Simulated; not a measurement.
What settings do to one calculation: (001) superlattice of 2 and 4 atomic planes of perovskite KTaO3 and KNbO3, in-plane a of KNbO3, 15 atoms

unnamed code (PAW, plane waves), atoms fixed. The base input:

```yaml
crystal:
  lattice:
    - [3.986480, 0.000000, 0.000000]
    - [0.000000, 3.986480, 0.000000]
    - [0.000000, 0.000000, 11.957618]
  atoms:
    - { symbol: K, position: [0.014289, 0.021895, 0.011614] }
    - { symbol: K, position: [0.017969, 0.962722, 0.333945] }
    - { symbol: K, position: [0.972116, 0.976243, 0.669898] }
    - { symbol: Ta, position: [0.483175, 0.494994, 0.167438] }
    - { symbol: Nb, position: [0.482048, 0.468701, 0.499333] }
    - { symbol: Nb, position: [0.504429, 0.486711, 0.834690] }
    - { symbol: O, position: [0.490683, 0.485020, 0.002821] }
    - { symbol: O, position: [0.539933, 0.480664, 0.323163] }
    - { symbol: O, position: [0.517944, 0.491958, 0.661271] }
    - { symbol: O, position: [0.017342, 0.488183, 0.172034] }
    - { symbol: O, position: [0.999407, 0.512201, 0.506590] }
    - { symbol: O, position: [0.996428, 0.499217, 0.825105] }
    - { symbol: O, position: [0.536883, 0.983795, 0.163814] }
    - { symbol: O, position: [0.510287, 0.989930, 0.500486] }
    - { symbol: O, position: [0.514028, 0.995071, 0.820857] }
kpoints:
  mp_grid: { grid: [4, 4, 1] }
hamiltonian:
  xc: pbesol
scf:
  occupations: { method: fermi_dirac, width: 0.01 }
output:
  forces: true
  eigenvalues: true
  stress: true
  populations: true
```

Command:

```sh
dft run in.yaml --threads 7 --pin off --max-ram 13300MiB --runs-dir r --events-out ev --progress --plain
```

It converged in 10 iterations and 3.1 s of wall time on 7 threads of a Neoverse-V2 processor, on a host shared with other runs; peak host memory 0.93 GiB; largest force component 2.86 eV/Å, pressure 1.62 GPa. The cutoff was the default, 420 eV. The base isn't a converged reference: it has few k points, and its atoms are unrelaxed. Each run below changes the keys shown and caps the iterations.

```tsv
run	changed	ending	iterations	free energy less the base (meV per atom)	rms change of forces (eV/Å)	change of pressure (GPa)	wall time (s, shared host)
1	max_iter 4, width 0.5 eV	not converged	–	–	–	–	–
2	dispersion d3bjatm, max_iter 70	converged	9	other zero	0.001	-2.58	2.3 CPU
3	ecutwfc 180 eV, max_iter 60	converged	12	7332.3	0.951	18.66	1.1 CPU
4	n_extra_bands 4, dispersion d3bj, max_iter 80, k points the single k point (½, ½, ½)	converged	12	other zero	3.036	-13.53	0.6 CPU
5	max_iter 2	not converged	–	–	–	–	–
6	occupations fixed, max_iter 100	converged	9	0.0	0.000	0.00	2.1 CPU
7	dr2_threshold 0.001, mixing algorithm linear, max_iter 90	refused	–	–	–	–	–
8	initial_magnetization 1, dispersion d3bjatm, max_iter 90	converged	13	other zero	0.001	-2.58	6.5 CPU
```

«Other zero»: another functional, charge or dispersion term moves the zero of energy, so the difference says nothing of accuracy.

Q: Which changes leave the result alone, and which of the same physical model moves the forces most?

A: The forces move by under 0.002 eV/Å in run 6. Run 3 (ecutwfc 180 eV, max_iter 60) moves them most among the runs with the same functional, charge and dispersion term, by 0.951 eV/Å.

Q: Why did some runs give no result?

A: - run 1: did not converge after 4 iterations: dr2 = 1.90e-3 (threshold 1.00e-7), under the density mixer `msr1`, which `scf.mixing.algorithm: auto` chose by the deck's other keys (type `scf.mixing.algorithm: msr1` to keep it);
- run 5: did not converge after 2 iterations: dr2 = 5.28e-2 (threshold 1.00e-7), under the density mixer `msr1`, which `scf.mixing.algorithm: auto` chose by the deck's other keys (type `scf.mixing.algorithm: msr1` to keep it);
- run 7: YAML parse error: error: line 30 column 24: unknown variant `linear`, expected one of auto, anderson, broyden, msr1
